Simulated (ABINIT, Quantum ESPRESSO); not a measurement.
Given: the input of a run of Quantum ESPRESSO 7.5 on TiO. Atoms were shifted at random by some hundredths of an Å from the given cell, which wasn't relaxed again for these runs. The cell comes from a database or a generator and needn't be the stable form of this composition.

pw.in

```
&CONTROL
  calculation = 'scf'
  prefix = 'pwscf'
  outdir = './tmp'
  pseudo_dir = './pseudo'
  tprnfor = .true.
  tstress = .true.
  disk_io = 'nowf'
/
&SYSTEM
  ibrav = 0
  nat = 2
  ntyp = 2
  ecutwfc = 55
  ecutrho = 440
  nbnd = 15
  occupations = 'smearing'
  smearing = 'fd'
  degauss = 0.00367493
/
&ELECTRONS
  conv_thr = 4d-10
  electron_maxstep = 120
  mixing_beta = 0.5
/
ATOMIC_SPECIES
Ti    47.8670 ti_pbe_v1.4.uspp.F.UPF
O     15.9990 O.pbe-n-kjpaw_psl.0.1.UPF
CELL_PARAMETERS angstrom
   0.0000000000    2.4692916300    2.4692916300
   2.4692916300    0.0000000000    2.4692916300
   2.4692916300    2.4692916300    0.0000000000
ATOMIC_POSITIONS crystal
Ti     0.0030110000   -0.0003820000    0.0017830000
O      0.2410670000    0.2402710000    0.2695200000
K_POINTS automatic
9 9 9 0 0 0
```

Potentials or basis: SSSP 1.3 efficiency PBE.

Run with:

```sh
$ OMP_NUM_THREADS=1 pw.x -in pw.in > pw.out
```

Translate it to ABINIT 10.8.3 (patched build). Potentials or basis there: JTH PAW PBE v2.0, cutoff 626 eV.

As run (cutoffs and basis follow the program's own potentials, and thresholds, step limits or extra output files can differ):

File run.abi:

```
pp_dirpath "./"
pseudos "Ti.GGA_PBE-JTH.xml, O.GGA_PBE-JTH.xml"

acell 3*1.0
rprim
     0.0000000000     4.6662849025     4.6662849025
     4.6662849025     0.0000000000     4.6662849025
     4.6662849025     4.6662849025     0.0000000000
ntypat 2
znucl 22 8
natom 2
typat 1 2
xred
     0.0030110000    -0.0003820000     0.0017830000
     0.2410670000     0.2402710000     0.2695200000
chkprim 0
chksymtnons 0
tolsym 1.0e-6

ecut 23.0
pawecutdg 45.0
pawxcdev 0

kptopt 1
ngkpt 9 9 9
nshiftk 1
shiftk 0.0 0.0 0.0

ixc 11

nband 13
occopt 3
tsmear 0.05 eV

nstep 100
tolvrs 1.0e-9

iomode 3
prtwf 0
prtden 0
prteig 0
prtebands 0
```

Potentials or basis: JTH PAW PBE v2.0.

Run with:

```console
$ abinit run.abi > log 2>&1
```

Both were run:

|  | Quantum ESPRESSO | ABINIT |
| --- | --- | --- |
| Pressure | -21.5 GPa | -21.4 GPa |
| Largest force | 0.115 eV/Å | 0.114 eV/Å |
| Energy over the undisturbed cell | -2.3 meV/atom | -2.2 meV/atom |

The undisturbed cell isn't at this level's minimum, so the move can lower the energy.

The cell lies far from this level's equilibrium.

Pressure is positive in compression.

Wall times with 2 atoms in the input: PBE single point in Quantum ESPRESSO, 1.7 min on one thread of Intel Xeon Platinum 8259CL (Skylake/Cascade Lake). The times give a sense of scale. The hosts were shared with other jobs.
